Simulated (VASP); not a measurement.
Set up this calculation in VASP 6.6.1, as the native input.

- Task: relaxation of the atoms
- Functional: LDA
- Potentials or basis: VASP PAW LDA potentials, release 64 (Mo_sv)
- Cutoff: 520 eV
- k mesh: 11 × 11 × 1
- Occupations: methfessel-paxton, width 0.1 eV
- Spin: no spin polarisation
- Dipole correction: yes
- Further INCAR settings: ALGO = Fast; EDIFF = 1e-06; IBRION = 2; EDIFFG = -0.02; NSW = 90

The structure of Mo lies in POSCAR:

```
Mo
1.0
    3.0797753300      0.0000000000      0.0000000000
    0.0000000000      3.0797753300      0.0000000000
    0.0000000000      0.0000000000     25.4529409300
Mo
4
Direct
    0.0000000000      0.0000000000      0.4072847600
    0.5000000000      0.5000000000      0.4690936200
    1.0000000000      0.0000000000      0.5309024700
    0.5000000000      0.5000000000      0.5927152400
```

The cell was built by a generator and needn't be a form met in nature.

These files were run (other wordings do the same):

INCAR

```
SYSTEM = Mo
ALGO = Fast
DIPOL = 0.5 0.5 0.500
EDIFF = 1E-6
EDIFFG = -0.02
ENCUT = 520
GGA = CA
IBRION = 2
IDIPOL = 3
ISIF = 2
ISMEAR = 1
KPAR = 2
LASPH = .TRUE.
LCHARG = .FALSE.
LDIPOL = .TRUE.
LREAL = .FALSE.
LWAVE = .FALSE.
NELM = 120
NSW = 90
PREC = Accurate
SIGMA = 0.1
```

KPOINTS

```
k-points
0
G
  11 11 1
  0 0 0
```

Potentials or basis: VASP PAW LDA potentials, release 64 (Mo_sv).

The run is started by

```console
$ cat potpaw_LDA.64/Mo_sv/POTCAR > POTCAR
$ mpirun -np 2 vasp_std > vasp.out
```

It gave:

```yaml
Energy_gained_by_relaxing: 87.7 meV/atom
Ionic_steps: 10
Band_gap_on_the_k_mesh: none (metal or under the smearing width)
```

Run time: 5.8 min on 2 MPI ranks on Intel(R) Xeon(R) 6975P-C (Granite Rapids), with other jobs on the host, peak memory 0.32 GiB a rank.
